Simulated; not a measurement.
Polymorphs of Nb₂MoS₆

Theory: DFT PBE, scalar-relativistic, plane waves, PAW. Settings: cutoff 420 eV, Γ-centred meshes spaced at most about 0.3 Å⁻¹, and about 0.25 Å⁻¹ or finer for metals (2π included), Gaussian smearing. No spin polarisation.

Energies over the elements count from the elements' standard structures at the same level, with no fitted energy shifts.

All energies are static (0 K, no zero-point motion). Only the structures computed here compete, so a lower one can exist. For metals, differences of a few meV/atom aren't resolved. Weakly bound directions are ill-defined at this level, which has no dispersion term (C2, P-31m, C2/m, P-3m1), and this can change margins and order among such cells. The reference form of S is held partly by dispersion forces, which this level lacks.

Invented guesses were relaxed alike, and ends that match in structure were merged. ΔE counts from the first row. Coordination counts S atoms around Mo and Nb (those within 1.25 times the shortest such distance or 1.15 times the sum of covalent radii, 1.27 where that leaves under three). The ends were matched against large subsets of the Crystallography Open Database and the Materials Project, so a missing match doesn't prove that a structure is unreported.

```tsv
#	reached from	type and space group	atoms	Å³/atom	coordination	ΔE (meV/atom)	gap on mesh (eV)	in databases
1	Nb/Mo ordered on a cell of NbS2	C2 (No. 5)	9	21.7	Nb 6, Mo 6	0	0.00	no match
2	Nb and Mo ordered on cadmium iodide sites	P-31m (No. 162)	9	21.2	Nb 6, Mo 6	103	0.00	no match
3	Nb/Mo ordered on a cell of NbS2	C2/m (No. 12)	9	21.5	Nb 6, Mo 6	103	0.00	no match
4	Nb and Mo ordered on cadmium iodide sites	P-3m1 (No. 164)	9	21.1	Nb 6, Mo 6	114	0.00	no match
```

The lowest: Space group C2 (No. 5), monoclinic, a = 9.909 Å, b = 5.718 Å, c = 7.092 Å, β = 104.0°. Nb has 6 S at 2.47–2.48 Å, 3 Mo at 3.30 Å and 3 Nb at 3.30 Å; Mo has 6 S at 2.43 Å and 6 Nb at 3.30 Å; S on its first site is surrounded by 1 Mo at 2.43 Å and 2 Nb at 2.47 Å; S on its second site is surrounded by 1 Mo at 2.43 Å and 2 Nb at 2.47–2.48 Å; S on its third site has 1 Mo at 2.43 Å and 2 Nb at 2.47 Å. Its energy over the elements is −0.99 eV/atom. Whether it is stable depends on the other phases of the system, which aren't compared here. An observed structure of this formula, if there is one, may be missing.

```cif
data_structure
_symmetry_space_group_name_H-M 'C2'
_symmetry_Int_Tables_number 5
_cell_length_a 9.9091
_cell_length_b 5.7183
_cell_length_c 7.0918
_cell_angle_alpha 90.000
_cell_angle_beta 104.026
_cell_angle_gamma 90.000
_cell_volume 389.86
loop_
_atom_site_label
_atom_site_type_symbol
_atom_site_symmetry_multiplicity
_atom_site_Wyckoff_symbol
_atom_site_fract_x
_atom_site_fract_y
_atom_site_fract_z
_atom_site_occupancy
Nb1 Nb 4 c 0.83335 0.24425 0.00002 1
Mo1 Mo 2 a 0.00000 0.74432 0.00000 1
S1 S 4 c 0.79751 0.90753 0.77414 1
S2 S 4 c 0.62412 0.40749 0.77417 1
S3 S 4 c 0.96080 0.41765 0.77418 1
```

The second: Space group P-31m (No. 162), trigonal, a = 5.743 Å, c = 6.670 Å. Around Nb lie 6 S at 2.47 Å, 3 Nb at 3.32 Å and 3 Mo at 3.32 Å; around Mo lie 6 S at 2.45 Å and 6 Nb at 3.32 Å; S is surrounded by 1 Mo at 2.45 Å and 2 Nb at 2.47 Å. Counting S atoms around Mo and Nb, the first and the second both have Nb 6, Mo 6. Shaken at random and relaxed again, row 4 came back. Cells without such a test can be saddle points. Some structure types and database cells were kept out of the candidates from the start, so a known form may be missing.
